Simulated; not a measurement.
## AlCl5, before and after

The guess for AlCl5 was made by a generator: random cell by space group and Wyckoff sites (P6mm, No. 183). The dimensions are guesses.

start.cif

```cif
data_structure
_symmetry_space_group_name_H-M 'P 1'
_symmetry_Int_Tables_number 1
_cell_length_a 5.9299
_cell_length_b 5.9299
_cell_length_c 5.3792
_cell_angle_alpha 90.000
_cell_angle_beta 90.000
_cell_angle_gamma 120.000
_cell_volume 163.81
loop_
_atom_site_label
_atom_site_type_symbol
_atom_site_fract_x
_atom_site_fract_y
_atom_site_fract_z
_atom_site_occupancy
Al1 Al 0.00000 0.00000 0.16957 1
Cl1 Cl 0.50000 0.00000 0.05178 1
Cl2 Cl 0.00000 0.50000 0.05178 1
Cl3 Cl 0.50000 0.50000 0.05178 1
Cl4 Cl 0.33333 0.66667 0.54162 1
Cl5 Cl 0.66667 0.33333 0.54162 1
```

Level of theory: DFT PBE, scalar-relativistic, plane waves, PAW. Cutoff 420 eV, Gaussian smearing, Γ-centred meshes. Cell and atoms relax first on a coarse mesh and then on a finer one. In between, the cell is made exact in the group found at 0.06 Å. In metals the finer mesh still leaves noise of several meV/atom or more. The steps can't lower the symmetry of their start. No spin polarisation.

end.cif

```cif
data_structure
_symmetry_space_group_name_H-M 'P 1'
_symmetry_Int_Tables_number 1
_cell_length_a 5.4074
_cell_length_b 5.4074
_cell_length_c 7.4261
_cell_angle_alpha 90.000
_cell_angle_beta 90.000
_cell_angle_gamma 120.000
_cell_volume 188.05
loop_
_atom_site_label
_atom_site_type_symbol
_atom_site_fract_x
_atom_site_fract_y
_atom_site_fract_z
_atom_site_occupancy
Al1 Al 0.00000 0.00000 0.00000 1
Cl1 Cl 0.50000 0.00000 0.00000 1
Cl2 Cl 0.00000 0.50000 0.00000 1
Cl3 Cl 0.50000 0.50000 0.00000 1
Cl4 Cl 0.33333 0.66667 0.50000 1
Cl5 Cl 0.66667 0.33333 0.50000 1
```

The symmetry goes from P6mm (No. 183) to P6/mmm (No. 191). The volume per atom grows by 14.8 %, from 27.3 to 31.3 Å³. The shortest distance goes from 2.96 Å (Cl–Cl) to 2.70 Å (Al–Cl and Cl–Cl). The energy falls by about 0.18 eV/atom (the start's value is from the coarse mesh). The end is written in a standard setting, so origin, axes and order of atoms can differ from the start's.

* Volume per atom: 31.3 Å³
* Density: 1.8 g/cm³
* Energy over the elements: +0.27 eV/atom
* Gap on the 12×12×6 mesh of the 6-atom cell: 0 eV (a metal)

The zero of energy is the elements' standard structures at the same level (Cl₂ as a molecule); no fitted shifts are applied. It can't be a ground state, since the elements alone are lower.

The last run used Gaussian smearing of 0.10 eV. No dispersion correction is applied, so the spacing and binding between layers, chains or molecules are poorly described. The cell is a metal run without spin; a magnetic state may lie lower. A structure relaxed within its symmetry needn't be a true minimum. In all, the 4 runs took 2.5 min on 1 thread of Intel(R) Xeon(R) Platinum 8259CL CPU @ 2.50GHz (Skylake/Cascade Lake) (shared host). Another cell of AlCl5 relaxed alike, in P-62m, lies 0.88 eV/atom lower, so this cell isn't the stable form at this level.
